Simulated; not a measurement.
Input

```yaml
crystal:
  lattice:
    - [4.615680806, 0.0, 0.0]
    - [-2.307840403, 3.9972968338, 0.0]
    - [0.0, 0.0, 2.8497571289]
  atoms:
    - { symbol: Ti, position: [1.0, 0.0, 0.0] }
    - { symbol: Ti, position: [0.3333333333, 0.6666666667, 0.5] }
    - { symbol: Ti, position: [0.6666666667, 0.3333333333, 0.5] }
hamiltonian:
  xc: revpbe
  pseudopotentials:
    kind: paw
    paw:
      Ti: "pseudopotentials/Ti.paw"
basis:
  ecutwfc: 420
  fft_grid_basis: typed
kpoints:
  mp_grid: { grid: [9, 9, 12], shift: [0, 0, 0] }
magnetization:
  spin_polarized: false
scf:
  occupations: { method: fermi_dirac, width: 0.1 }
  lower_state_search: "off"
output:
  stress: true
```

Output

```
Engine: dft, x86_64-unknown-linux-gnu
Pseudopotentials: kind: paw
Pseudopotential: Ti, paw, valence charge 12, recommended cutoff 420 eV (normal) 
Functional definition: revPBE
  parameter kappa = 1.245
  parameter beta = 0.06672455060314922
  exchange = pbe_x(kappa = kappa, mu = beta*pi^2/3)
  correlation = pbe_c(beta = beta)
Crystal: 3 atoms, lattice volume = 52.579 Å³
Basis set: ecut = 420 eV, 1011 PW (Γ)
Bands: 22, of which v1, the nominal top of the filled ones, is band 18 counted from 1 (17 counted from 0)
Symmetry: 24 space group operations
Space group: P6/mmm (ITA 191), of the structure as read, at distance tolerance 3.7e-5 Å
k-points: 84 of 972
Non-local potential: Ti, projectors of the file, l = 0: 3, l = 1: 2, l = 2: 3, l = 3: 1
PAW form: soft (Blöchl's): semilocal exchange-correlation on the pseudo side does not see the compensation charge
PAW frozen core: Ti, regenerated for the run's functional, and the local potential with it (the file was generated under x = pbe(κ = 0.804, μ = 0.2195149727645171), c = pbe(β = 0.06672455060314922))
PAW one-centre angular grid: Ti, 590 points (default); XC on 64 Gauss nodes
Initial density: superposition of atomic densities (neutral atoms: chi_scale 0, normalization atom), corrected by the library's trained network
Initial wavefunctions: pseudopotential atomic-orbital guess
Functional: x = revpbe(κ = 1.245, μ = 0.2195149727645171), c = pbe(β = 0.06672455060314922)
SCF iter   1: F=—  HF=-7508.427109 eV  |F-HF|=—  |Δ(HF+E_count)|=         —  Δρ=9.79e-3  dr2=6.50e-2  ethr=1.77e-3  ⟨swp⟩=3.9  Hψ=6168  notcnv=0
SCF iter   2: F=—  HF=-7508.421500 eV  |F-HF|=—  |Δ(HF+E_count)|=   5.61e-3  Δρ=5.97e-3  dr2=2.85e-2  ethr=1.81e-4  ⟨swp⟩=1.0  Hψ=2520  notcnv=0
SCF iter   3: F=—  HF=-7508.418948 eV  |F-HF|=—  |Δ(HF+E_count)|=   2.55e-3  Δρ=6.55e-4  dr2=4.20e-4  ethr=7.93e-5  ⟨swp⟩=2.0  Hψ=2195  notcnv=0
SCF iter   4: F=—  HF=-7508.418948 eV  |F-HF|=—  |Δ(HF+E_count)|=   2.06e-7  Δρ=2.31e-4  dr2=6.04e-5  ethr=1.17e-6  ⟨swp⟩=2.0  Hψ=2329  notcnv=0
SCF iter   5: F=—  HF=-7508.418939 eV  |F-HF|=—  |Δ(HF+E_count)|=   8.64e-6  Δρ=7.65e-5  dr2=4.57e-6  ethr=1.68e-7  ⟨swp⟩=1.6  Hψ=1904  notcnv=0
SCF iter   6: F=—  HF=-7508.418939 eV  |F-HF|=—  |Δ(HF+E_count)|=   4.42e-7  Δρ=1.97e-5  dr2=3.45e-7  ethr=1.27e-8  ⟨swp⟩=1.5  Hψ=1928  notcnv=0
SCF iter   7: F=-7508.418939 eV  HF=-7508.418939 eV  |F-HF|=4.58e-9  |Δ(HF+E_count)|=   2.21e-8  Δρ=2.43e-6  dr2=5.43e-9  ethr=2.78e-10  ⟨swp⟩=3.7  Hψ=5573  notcnv=0
SCF 1 converged in 7 iterations: F = -7508.418939 eV  dr2 = 5.43e-9
SCF converged after 7 iterations
Free energy (F): -7508.418939 eV
Harris-Foulkes:  -7508.418939 eV  (|F-HF|=4.58e-9)
Internal energy: -7508.313910 eV  (E = F + TS)
E sigma→0 (E₀):  -7508.366424 eV
Entropy (-TS):   -0.105029 eV (-35.010 meV/atom)
Fermi energy:    13.187582 eV
--- Per-component energies (eV) ---
  E_band       = -477.842129
  E_kinetic    = 816.526832
  E_local      = -2460.977366  (includes V_loc(G=0)·N_el)
  E_nonlocal   = 22.176371
  E_hartree    = 1010.842035
  E_xc         = -292.610350
  E_vxc        = -365.469626  (∫ρ·V_xc dr)
  E_paw        = -3151.857019  (= ΣΔE_a)
  E_vpaw       = -511.782653  (= ΣTr[D̂ρ^β])
  E_aug_tail   = 0.000413  (compensation charges beyond the density's cutoff)
  E_ewald      = -3452.301441
  E_core_change = -0.113384  (= ΣΔE_core)
  E_smearing   = -0.105029  (= −TS)
  E_closure    = 0.000000  (closes the sum)
  Σ components = -7508.418939   (vs F -7508.418939, Δ=0.00e0)
--- Stress (GPa, compression-positive) ---
        0.009091       0.000000      -0.000000
        0.000000       0.009091      -0.000000
       -0.000000      -0.000000       0.019850
  P = ⅓ Tr σ = 0.0127 GPa (0.127 kbar)
```

The revPBE equation of state behind this (3 atoms in its input) took 1.8 s of wall time on 2 threads (processor not recorded). The program was a development build.
